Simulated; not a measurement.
Calculated quadrupolar parameters for BaSeO4

The cell is a refined structure from the COD, its atoms then relaxed with PBE in this cell.

Space group Pnma (No. 62); a = 8.9930, b = 5.6750, c = 7.3490 Å.

```
site  Wyckoff  site symmetry       x       y       z
  Ba       4c            .m.  0.1813  0.2500  0.1591
  Se       4c            .m.  0.0653  0.2500  0.6849
  O9       4c            .m.  0.9000  0.2500  0.5870
 O13       4c            .m.  0.2060  0.2500  0.5384
 O17       8d              1  0.0809  0.0127  0.8182
```

One atom of each set is listed.

Level of theory: DFT, r2SCAN, plane waves and PAW, scalar-relativistic, 500 eV cutoff, Γ-centred 3×4×3 k-points, Fermi–Dirac smearing 0.02 eV.

V_zz is the principal component of the electric field gradient with the largest magnitude, η = (V_xx − V_yy)/V_zz and C_Q = eQV_zz/h. ν_Q = 3|C_Q|/[2I(2I − 1)].

¹³⁵Ba: I = 3/2, Q = 153.0 mb; ¹⁷O: I = 5/2, Q = -25.58 mb. Quadrupole moments are those of Pyykkö's year-2017 table.

```
site  atoms                               first shell  C_Q (MHz)     η  ν_Q (MHz)
  Ba      4                       12 O at 2.67–3.47 Å       27.7  0.96       13.9
  O9      4       1 Se at 1.65 Å; also 1 Ba at 2.67 Å      -10.8  0.01       1.61
 O13      4  1 Se at 1.66 Å; also 3 Ba at 2.80–3.14 Å      -10.9  0.01       1.63
 O17      8  1 Se at 1.67 Å; also 3 Ba at 2.79–2.98 Å      -10.5  0.03       1.58
```

At O9, O13 and O17 V_zz points along its bond to Se (within 2°) in each case.

Se has no stable isotope with a ground-state quadrupole moment in the table, so these sites are left out.

The largest force is 0.7 eV/Å, so the atoms aren't at the calculated equilibrium and relaxing them would move these values. Without spin–orbit coupling (the program notes it for Ba) the gradients can shift by some per cent, and by up to a factor of two, as the program warns. Where η is near 1 the sign of V_zz means little.

Run time: the run behind this (24 atoms in its input) needed 97 s (wall time) on one thread of Arm Neoverse V2, with a peak memory of 1.6 GiB. Launch command: `dft run input.yaml --threads 1 --pin off --max-ram 3072MiB --backend cpu --events-out ev --progress --plain --runs-dir out`. The host was shared, and the program was a development build.
